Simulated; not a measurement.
Level of theory: DFT PBE, scalar-relativistic, plane waves, PAW. All cells share a 420 eV cutoff and Γ-centred k meshes spaced about 0.3 Å⁻¹ or finer (0.25 for metals, 2π included). No spin polarisation in the final relaxations.

All energies are static (0 K, no zero-point motion). All come from trial cells, and lower structures may exist.

Question: These unrelaxed guesses for Cd3Te5 are each relaxed within their symmetry. Order them by the energy at which they end, lowest first.
A.

```
CELL_PARAMETERS angstrom
2.12500 1.22687 14.90000
-2.12500 1.22687 14.90000
0.00000 -2.45374 14.90000
ATOMIC_POSITIONS crystal
Cd 0.00000 0.00000 0.00000
Cd 0.25000 0.25000 0.25000
Cd 0.75000 0.75000 0.75000
Te 0.62500 0.62500 0.62500
Te 0.87500 0.87500 0.87500
Te 0.50000 0.50000 0.50000
Te 0.37500 0.37500 0.37500
Te 0.12500 0.12500 0.12500
```

B.

```
CELL_PARAMETERS angstrom
4.45000 0.00000 0.00000
0.00000 4.45000 0.00000
0.00000 0.00000 12.40000
ATOMIC_POSITIONS crystal
Cd 0.50000 0.50000 0.25500
Cd 0.50000 0.50000 0.74500
Cd 0.00000 0.00000 0.00000
Te 0.50000 0.00000 0.36000
Te 0.00000 0.50000 0.13000
Te 0.00000 0.50000 0.64000
Te 0.50000 0.00000 0.87000
Te 0.00000 0.00000 0.50000
```

C.

```
CELL_PARAMETERS angstrom
6.20000 0.00000 0.00000
0.00000 6.20000 0.00000
0.00000 0.00000 6.20000
ATOMIC_POSITIONS crystal
Cd 0.50000 0.00000 0.50000
Cd 0.50000 0.50000 0.00000
Cd 0.00000 0.50000 0.50000
Te 0.00000 0.00000 0.00000
Te 0.25000 0.75000 0.75000
Te 0.75000 0.75000 0.25000
Te 0.75000 0.25000 0.75000
Te 0.25000 0.25000 0.25000
```

D.

```
CELL_PARAMETERS angstrom
6.48081 0.00000 0.00000
0.00000 6.48081 0.00000
0.00000 0.00000 6.48081
ATOMIC_POSITIONS crystal
Cd 0.50000 0.00000 0.00000
Cd 0.00000 0.50000 0.00000
Cd 0.00000 0.00000 0.50000
Te 0.00000 0.50000 0.50000
Te 0.50000 0.00000 0.50000
Te 0.50000 0.50000 0.00000
Te 0.00000 0.00000 0.00000
Te 0.50000 0.50000 0.50000
```

Answer: D (ends in Pm-3m, 0 meV/atom), A (ends in R-3m, 40 meV/atom), B (ends in P-4m2, 60 meV/atom), C (ends in P-43m, 76 meV/atom).

Spin–orbit coupling, which can matter for Te, is left out. With atoms moved at random, Pm-3m came back. Without a clear test, and held by symmetry: R-3m, P-4m2 and P-43m. Some structure types and database cells were kept out of the candidates from the start, so a known form may be missing.

Timing: 8 of the runs behind this (PBE cell relaxation; inputs of 8 atoms) needed 32 s to 4.4 min of wall time each (median 1.8 min), on 1 to 4 threads of Arm Neoverse V2. Launch command of the longest: `dft run input.yaml --threads 1 --pin off --max-ram 2560MiB --backend cpu --events-out ev --progress --plain --runs-dir out`. The hosts were shared, and the program was a development build.
